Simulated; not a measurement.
Theory: DFT PBE, scalar-relativistic, plane waves, PAW. Each cell gets a short relaxation within its symmetry: 420 eV, a coarse mesh through Γ, smearing of 0.2 eV, at most 16 steps to 0.08 eV/Å and 0.8 GPa. No spin polarisation. Energies are free energies per atom, good to about 0.1 eV/atom between metallic cells, end volumes are rough, and groups of ends are read at 0.1 Å.

Two trial cells of CaB₆, not yet relaxed:

Cell 1.

```
CELL_PARAMETERS angstrom
4.34519 0.00000 0.00000
0.00000 4.34519 0.00000
0.00000 0.00000 4.34519
ATOMIC_POSITIONS crystal
Ca 0.50000 0.50000 0.50000
B 0.23463 0.00000 0.00000
B 0.76537 0.00000 0.00000
B 0.00000 0.23463 0.00000
B 0.00000 0.76537 0.00000
B 0.00000 0.00000 0.23463
B 0.00000 0.00000 0.76537
```

Cell 2.

```
CELL_PARAMETERS angstrom
3.03504 1.75228 2.64145
-3.03504 1.75228 2.64145
0.00000 -3.50456 2.64145
ATOMIC_POSITIONS crystal
Ca 0.50000 0.50000 0.50000
B 0.89511 0.10489 0.50000
B 0.50000 0.89511 0.10489
B 0.10489 0.50000 0.89511
B 0.10489 0.89511 0.50000
B 0.50000 0.10489 0.89511
B 0.89511 0.50000 0.10489
```

Question: Does the order of the two change on relaxation?

Answer: As given, cell 1 is lower by 1.11 eV/atom. Relaxed, cell 1 is lower by 0.71 eV/atom, so the order holds. Cell 1 goes from Pm-3m at 11.7 Å³/atom to Pm-3m at 10.2 Å³/atom and gains 1.70 eV/atom. Cell 2 goes from R-3m at 12.0 Å³/atom to R-3m at 11.0 Å³/atom and gains 2.10 eV/atom. The closest pair in cell 1 goes from B–B at 1.44 Å to B–B at 1.67 Å. The closest pair in cell 2 goes from B–B at 1.27 Å to B–B at 1.65 Å. At the end: counting B atoms around Ca (those within 1.25 times the shortest such distance or 1.15 times the sum of covalent radii), cell 1 has Ca 24 and cell 2 has Ca 18. Cell 1 and cell 2 both hold B–B bonds in all directions.

Timing: of two of the runs behind this (PBE cell relaxation; inputs of 7 atoms), the shorter took 6.1 s of wall time and the longer 18 s, on one thread of Intel Xeon at 2.3 GHz. Launch command: `dft run input.yaml --threads 1 --pin off --max-ram 2560MiB --backend cpu --events-out ev --progress --plain --runs-dir out`. The hosts were shared, so the times are rough. The program was a development build.
